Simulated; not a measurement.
**rocksalt-structured ThSb**

Computed with an electronic-structure code (plane waves, PAW, 420 eV cutoff): PBE with spin–orbit coupling, two-component spinors, 10×10×10 k-mesh, Gaussian smearing of 0.05 eV. The datasets are the program's generated set soft_2.

```xyz
2
Lattice="0.0000 3.1833 3.1833 3.1833 0.0000 3.1833 3.1833 3.1833 0.0000" Properties=species:S:1:pos:R:3 pbc="T T T"
Th    3.1833    3.1833    3.1833
Sb    0.0000    0.0000    0.0000
```

The start was a prototype's sites filled with these elements; the Crystallography Open Database holds the compound in this structure.

The run above is the reference. The same cell was run again with other input settings; several of them aren't fit for production, so the rows show the settings' effect and aren't properties of the material.

| keys changed | outcome | ΔE (meV/atom) | P (GPa) | gap on the mesh (eV) | cell moment (μB) | largest force component (eV/Å) | SCF iterations | rough core-seconds | new warnings |
| --- | --- | --- | --- | --- | --- | --- | --- | --- | --- |
| none (reference) | converged | 0.0 | 0.0 | metal | 0.00 (no moment typed) | 0.000 | – | – | – |
| scf.initial_density.chi_scale: 0.0; hamiltonian.hubbard: {"sites": [{"species": "Th", "l": "f", "u_eff": 4.0}], "double_counting": "fll"} | converged | – | 1.5 | metal | 0.00 (no moment typed) | 0.000 | 7 | 50 | filled band counts differ across k points |
| hamiltonian.hubbard: {"sites": [{"species": "Th", "l": "f", "u_eff": 4.0}], "double_counting": "fll"}; basis.ecutwfc: 420 → "450 eV" | converged | – | 1.5 | metal | 0.00 (no moment typed) | 0.000 | 7 | 50 | filled band counts differ across k points |
| kpoints.mp_grid.grid: [10, 10, 10] → [12, 12, 12]; accuracy: "medium" | converged | -1.9 | 0.0 | metal | 0.00 (no moment typed) | 0.000 | 8 | 50 | – |
| scf.occupations.method: "gaussian" → "tetrahedron"; scf.occupations.width: 0.05 → null | converged | 0.0 | 0.0 | metal | 0.00 (no moment typed) | 0.000 | 8 | 27 | band table not solved further; tetrahedron derivatives may miss energy slope |
| scf.algorithm: "direct_min"; basis.ecutrho_ratio: 4 → 8 | converged | 0.0 | 0.0 | metal | 0.00 (no moment typed) | 0.000 | 7 | 120 | – |

These changes also left energy (to 0.1 meV/atom), pressure, gap, moment and forces as in the reference: scf.n_extra_bands: 16.

ΔE is the energy with the smearing extrapolated to zero. It is left out where the change alters the Hamiltonian or the spin treatment. The varied runs start from atomic densities (corrected by the program's trained start where that serves), with the default search for lower states unless a row changes it.

(1) What happens with these changes: scf.mixing.preconditioner: "kerker_dos"; kpoints.mp_grid.grid: [10, 10, 10] → [7, 7, 7]?

Answer:

(1) outcome converged, ΔE (meV/atom) 1.3, P (GPa) 0.0, gap on the mesh (eV) metal, cell moment (μB) 0.00 (no moment typed), largest force component (eV/Å) 0.000, SCF iterations 8, rough core-seconds 10.

2 further runs (cut off, refused for memory, with changed atoms or starts, or in doubt) are left out.
